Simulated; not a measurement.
Input

```yaml
crystal:
  lattice:
    - [14.0, 0.0, 0.0]
    - [0.0, 14.4, 0.0]
    - [0.0, 0.0, 14.8]
  atoms:
    - { symbol: Pt, position: [0.5, 0.5, 0.5], spin: 2.0 }
  symmetry: { detect: false, time_reversal: true }
hamiltonian:
  xc: revpbe
  pseudopotentials:
    kind: paw
    paw:
      Pt: "pseudopotentials/Pt.paw"
basis:
  ecutwfc: 420
  fft_grid_basis: typed
kpoints:
  mp_grid: { grid: [1, 1, 1], shift: [0, 0, 0] }
magnetization:
  spin_polarized: true
scf:
  occupations: { method: fermi_dirac, width: 0.01 }
```

Output

```
Engine: dft, aarch64-unknown-linux-gnu
Pseudopotentials: kind: paw
Pseudopotential: Pt, paw, valence charge 18, recommended cutoff 420 eV (normal) 
Functional definition: revPBE
  parameter kappa = 1.245
  parameter beta = 0.06672455060314922
  exchange = pbe_x(kappa = kappa, mu = beta*pi^2/3)
  correlation = pbe_c(beta = beta)
Crystal: 1 atoms, lattice volume = 2983.680 Å³
Basis set: ecut = 420 eV, 58327 PW (Γ)
Bands: 14, of which v1, the nominal top of the filled ones, is band 9 counted from 1 (8 counted from 0)
Symmetry: 1 space group operations
k-points: 1
Non-local potential: Pt, projectors of the file, l = 0: 3, l = 1: 2, l = 2: 2, l = 3: 1
PAW form: soft (Blöchl's): semilocal exchange-correlation on the pseudo side does not see the compensation charge
PAW frozen core: Pt, regenerated for the run's functional, and the local potential with it (the file was generated under x = pbe(κ = 0.804, μ = 0.2195149727645171), c = pbe(β = 0.06672455060314922))
PAW one-centre angular grid: Pt, 590 points (default); XC on 64 Gauss nodes
Initial density: superposition of atomic densities (neutral atoms: chi_scale 0, normalization atom)
Starting moments: Σ|m| = 2 μB on 1 of 1 site
Initial wavefunctions: pseudopotential atomic-orbital guess
Functional: x = revpbe(κ = 1.245, μ = 0.2195149727645171), c = pbe(β = 0.06672455060314922)
iter 1 solved again at ethr=1.49e-5 eV; its pass at ethr=3.10e-3 eV (dr2=2.68e-3 eV) is discarded
SCF iter   1: F=—  HF=-12527.753363 eV  |F-HF|=—  |Δ(HF+E_count)|=         —  Δρ=3.45e-4 (↑2.12e-4 ↓3.45e-4)  dr2=2.81e-3  dr2_m=1.94e-3  M=2.000 μB ∫|m|=2.001 μB  β_m=0.65  ethr=1.49e-5  ⟨swp⟩=3.0  Hψ=243  notcnv=0
Mixer restart at iter 1: flushing history
spin=Collinear: Resta preconditioning applied to the charge; magnetization (m = ρ↑ − ρ↓) channel mixes plain (no charge-response kernel on spin).
SCF iter   2: F=—  HF=-12527.753892 eV  |F-HF|=—  |Δ(HF+E_count)|=   5.29e-4  Δρ=2.29e-4 (↑2.29e-4 ↓4.23e-5)  dr2=1.09e-3  dr2_m=4.92e-4  M=2.000 μB ∫|m|=2.001 μB  β_m=0.46  ethr=1.49e-5  ⟨swp⟩=4.0  Hψ=66  notcnv=0
SCF iter   3: F=—  HF=-12527.908157 eV  |F-HF|=—  |Δ(HF+E_count)|=         —  Δρ=4.34e-3 (↑8.70e-5 ↓4.34e-3)  dr2=1.10e-1  dr2_m=1.29e-1  M=2.000 μB ∫|m|=2.003 μB  β_m=1.00  ethr=6.06e-6  ⟨swp⟩=2.5  Hψ=52  notcnv=0  κ⁻¹=1.0e0(r=1)
SCF iter   4: F=—  HF=-12527.843509 eV  |F-HF|=—  |Δ(HF+E_count)|=   6.46e-2  Δρ=2.46e-4 (↑2.46e-4 ↓1.09e-4)  dr2=1.41e-4  dr2_m=7.68e-4  M=2.000 μB ∫|m|=2.006 μB  β_m=0.46  ethr=2.78e-4  ⟨swp⟩=2.5  Hψ=54  notcnv=0
SCF iter   5: F=—  HF=-12527.844062 eV  |F-HF|=—  |Δ(HF+E_count)|=   5.53e-4  Δρ=1.38e-4 (↑1.38e-4 ↓6.49e-5)  dr2=4.02e-5  dr2_m=2.55e-4  M=2.000 μB ∫|m|=2.006 μB  β_m=0.73  ethr=7.86e-7  ⟨swp⟩=3.0  Hψ=70  notcnv=0  defer=1
SCF iter   6: F=—  HF=-12527.844345 eV  |F-HF|=—  |Δ(HF+E_count)|=   2.83e-4  Δρ=4.76e-6 (↑4.76e-6 ↓4.10e-6)  dr2=2.34e-7  dr2_m=4.48e-7  M=2.000 μB ∫|m|=2.006 μB  β_m=0.70  ethr=2.23e-7  ⟨swp⟩=2.0  Hψ=55  notcnv=0  defer=1
SCF iter   7: F=—  HF=-12527.844346 eV  |F-HF|=—  |Δ(HF+E_count)|=   6.43e-7  Δρ=7.01e-7 (↑7.01e-7 ↓6.11e-7)  dr2=4.87e-9  dr2_m=7.00e-9  M=2.000 μB ∫|m|=2.006 μB  β_m=0.75  ethr=1.30e-9  ⟨swp⟩=2.0  Hψ=45  notcnv=0  defer=1
SCF iter   8: F=-12527.844346 eV  HF=-12527.844346 eV  |F-HF|=5.66e-9  |Δ(HF+E_count)|=   1.49e-8  Δρ=2.48e-6 (↑1.53e-7 ↓2.48e-6)  dr2=6.84e-8  dr2_m=4.29e-8  M=2.000 μB ∫|m|=2.006 μB  ethr=2.70e-11  ⟨swp⟩=1.0  Hψ=79  notcnv=0
SCF 1 converged in 8 iterations: F = -12527.844346 eV  dr2 = 6.84e-8
iteration 8: the least curvature of the free energy that was read at this close is -0.106 (0.108 in the run's own bands): the free energy falls along a way that was tried
Following a way down from the converged state, stage 1: an SCF sets out from the point that it leads to. Its free energy F lies at F - F(close) = -1.180e-2 eV
Initial density: handed on by an earlier stage of this run
Starting moments: Σ|m| = 2 μB on 1 of 1 site; this step starts from the density that it was given
Initial wavefunctions: those handed on with the density
iter 1 solved again at ethr=3.78e-7 eV; its pass at ethr=5.56e-6 eV (dr2=6.81e-5 eV) is discarded
SCF iter   1: F=—  HF=-12527.856915 eV  |F-HF|=—  |Δ(HF+E_count)|=         —  Δρ=3.43e-5 (↑2.34e-5 ↓3.43e-5)  dr2=6.78e-5  dr2_m=8.48e-6  M=2.000 μB ∫|m|=2.019 μB  ethr=3.78e-7  ⟨swp⟩=3.0  Hψ=298  notcnv=0
spin=Collinear: Resta preconditioning applied to the charge; magnetization (m = ρ↑ − ρ↓) channel mixes plain (no charge-response kernel on spin).
SCF iter   2: F=—  HF=-12527.856938 eV  |F-HF|=—  |Δ(HF+E_count)|=   2.29e-5  Δρ=1.84e-5 (↑1.84e-5 ↓1.69e-5)  dr2=4.37e-5  dr2_m=1.45e-6  M=2.000 μB ∫|m|=2.019 μB  ethr=3.77e-7  ⟨swp⟩=4.5  Hψ=225  notcnv=0
SCF iter   3: F=—  HF=-12527.856929 eV  |F-HF|=—  |Δ(HF+E_count)|=   8.81e-6  Δρ=4.06e-5 (↑7.01e-6 ↓4.06e-5)  dr2=3.21e-5  dr2_m=8.54e-6  M=2.000 μB ∫|m|=2.019 μB  ethr=2.43e-7  ⟨swp⟩=3.5  Hψ=159  notcnv=0
SCF iter   4: F=—  HF=-12527.856929 eV  |F-HF|=—  |Δ(HF+E_count)|=   5.90e-7  Δρ=3.23e-6 (↑1.71e-6 ↓3.23e-6)  dr2=3.49e-7  dr2_m=9.37e-8  M=2.000 μB ∫|m|=2.019 μB  ethr=1.79e-7  ⟨swp⟩=2.5  Hψ=108  notcnv=0
SCF iter   5: F=—  HF=-12527.856929 eV  |F-HF|=—  |Δ(HF+E_count)|=   3.13e-8  Δρ=1.17e-6 (↑3.57e-7 ↓1.17e-6)  dr2=2.32e-8  dr2_m=1.07e-8  M=2.000 μB ∫|m|=2.019 μB  ethr=5.56e-10  ⟨swp⟩=1.5  Hψ=84  notcnv=0
SCF iter   6: F=—  HF=-12527.856929 eV  |F-HF|=—  |Δ(HF+E_count)|=   2.00e-9  Δρ=1.40e-6 (↑2.07e-7 ↓1.40e-6)  dr2=2.56e-8  dr2_m=1.31e-8  M=2.000 μB ∫|m|=2.019 μB  ethr=1.29e-10  ⟨swp⟩=1.5  Hψ=84  notcnv=0
SCF iter   7: F=-12527.856929 eV  HF=-12527.856929 eV  |F-HF|=6.55e-11  |Δ(HF+E_count)|=   1.22e-9  Δρ=1.14e-7 (↑5.23e-8 ↓1.14e-7)  dr2=2.31e-10  dr2_m=1.00e-10  M=2.000 μB ∫|m|=2.019 μB  ethr=1.29e-10  ⟨swp⟩=1.0  Hψ=71  notcnv=0
SCF iter   8: F=-12527.856929 eV  HF=-12527.856929 eV  |F-HF|=6.00e-11  |Δ(HF+E_count)|=  1.82e-12  Δρ=1.14e-7 (↑5.15e-8 ↓1.14e-7)  dr2=2.30e-10  dr2_m=9.96e-11  M=2.000 μB ∫|m|=2.019 μB  ethr=1.28e-12  ⟨swp⟩=1.0  Hψ=91  notcnv=0
SCF 2 converged in 8 iterations: F = -12527.856929 eV  dr2 = 2.30e-10
iteration 8: a way down from this close, along which the free energy falls by 0.0118 eV, led to a lower state, with a moment of 2.00 μB
iteration 8: the least curvature of the free energy that was read at this close is 0.002 (0.183 in the run's own bands): near zero (its residual is 0.003), and the free energy falls along no way that was tried (none was if the reading's last walks met no value under 0.05)
The result is that of the SCF that stage 1 started: 0.013 eV lower in free energy than the state whose close was followed first; 8 iterations were spent on what was left
SCF converged after 8 iterations
Stability not told: the lowest value that the SCF's own minimisation read on its close, 1.0e-1 (residual 4.1e-3), is positive but too near zero to vouch for directions that it does not look along: no lower mode is shown, and none is ruled out
Magnetization: 2.0000 μB (10.0000 up, 8.0000 down)
Absolute magnetization: 2.0117 μB (∫|ρ↑−ρ↓|, with the PAW one-centre terms)
Spin contamination: 0.0009 ħ² per cell (⟨S²⟩ above its minimum at these occupations)
Per-site moments (μB) at R_I (Å): [(1.9999887275229928, 5.775)]
Free energy (F): -12527.856929 eV
Harris-Foulkes:  -12527.856929 eV  (|F-HF|=6.00e-11)
Internal energy: -12527.856107 eV  (E = F + TS)
E sigma→0 (E₀):  -12527.856518 eV
Entropy (-TS):   -0.000822 eV (-0.822 meV/atom)
Fermi energy:    -5.116232 eV
--- Per-component energies (eV) ---
  E_band       = -595.906044
  E_kinetic    = 638.140385
  E_local      = -5523.555298  (includes V_loc(G=0)·N_el)
  E_nonlocal   = 204.449167
  E_hartree    = 2336.059764
  E_xc         = -257.692883
  E_vxc        = -296.034430  (∫ρ·V_xc dr)
  E_paw        = -9465.841917  (= ΣΔE_a)
  E_vpaw       = -291.025734  (= ΣTr[D̂ρ^β])
  E_aug_tail   = 0.000206  (compensation charges beyond the density's cutoff)
  E_ewald      = -459.388518
  E_core_change = -0.027013  (= ΣΔE_core)
  E_smearing   = -0.000822  (= −TS)
  E_closure    = 0.000000  (closes the sum)
  Σ components = -12527.856929   (vs F -12527.856929, Δ=0.00e0)
--- Band table (eV) ---
  k-point 0 ↑: bands = ["-101.5968", "-56.7457", "-55.5818", "-55.5818", "-7.2992", "-6.3053", "-6.3053", "-5.9020", "-5.9019", "-5.7903", "-1.0462", "-0.8333", "-0.8313", "-0.0991"]
  k-point 0 ↓: bands = ["-101.1231", "-55.6758", "-55.1894", "-55.1893", "-5.6860", "-5.6860", "-5.1736", "-5.1736", "-5.0658", "-4.7869", "-0.3265", "-0.2872", "-0.2832", "0.0562"]
```

Command:

```sh
dft run input.yaml --threads 4 --pin off --max-ram 8192MiB --backend cpu --events-out ev --progress --plain --runs-dir out
```

On 4 threads of Arm Neoverse V1 (shared host) this took about 100 s of wall time and 390 s of CPU time, with 1.5 GiB at the peak.
